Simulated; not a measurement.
## How the vibrations of Ga2SbN change with volume

Computed with an electronic-structure code, DFT PBE, scalar-relativistic, plane waves, PAW. Settings: 420 eV plane-wave cutoff, Γ-centred 12×12×6 mesh, Fermi-Dirac smearing of 0.15 eV. No spin polarisation. Phonons by linear response, acoustic sum rule imposed.

Equilibrium structure at this level:
```cif
data_structure
_symmetry_space_group_name_H-M 'P 1'
_symmetry_Int_Tables_number 1
_cell_length_a 3.6876
_cell_length_b 3.6876
_cell_length_c 6.7359
_cell_angle_alpha 90.000
_cell_angle_beta 90.000
_cell_angle_gamma 120.000
_cell_volume 79.33
loop_
_atom_site_label
_atom_site_type_symbol
_atom_site_fract_x
_atom_site_fract_y
_atom_site_fract_z
_atom_site_occupancy
Ga1 Ga 0.33333 0.66667 0.08223 1
Ga2 Ga 0.66667 0.33333 0.43868 1
Sb1 Sb 0.66667 0.33333 0.85667 1
N1 N 0.33333 0.66667 0.37242 1
```

The cell was built by swapping an element in a database structure (itself possibly hypothetical) and relaxing; it need not be the stable form of this composition. In a metal, frequencies depend on the k mesh and the smearing, soft modes most.

Cells at 0.98 and 1.02 times the equilibrium volume were relaxed in shape and atoms as far as symmetry leaves them free; γ = −d ln ν / d ln V, modes matched by rank.

Question: Give the optical frequencies at Γ (cm⁻¹) at the three volumes and the mode Grüneisen parameters.

Answer:
| 0.98 V | V | 1.02 V | γ | degeneracy |
| --- | --- | --- | --- | --- |
| 50 | 54 | 56 | -2.71 | 2 |
| 165 | 162 | 158 | 1.04 | 1 |
| 173 | 176 | 175 | -0.27 | 2 |
| 203 | 202 | 200 | 0.30 | 1 |
| 307 | 287 | 270 | 3.19 | 2 |
| 509 | 510 | 507 | 0.13 | 1 |

Question: What pressures hold the two strained cells, and what bulk modulus follows?

Answer: 1.12 GPa at 0.98 V and -1.08 GPa at 1.02 V, so B = −dP/d ln V ≈ 55 GPa.

Wall times, where recorded: PBE cell relaxation (4 atoms), 78 s on 2 threads of Intel Xeon at 2.7 GHz; PBE fixed-volume relaxation (2 runs, 4 atoms), 2.3 to 3.3 min each on 2 threads of Arm Neoverse N1; PBE phonon run (3 runs), 8.3 to 8.5 min each on 2 threads of Arm Neoverse N1. Launch command: `dft run input.yaml --threads 2 --pin off --max-ram 7168MiB --backend cpu --events-out ev --progress --plain --runs-dir out`. Each time covers all that its run computed. The hosts were shared, so the times are rough. The program was a development build.
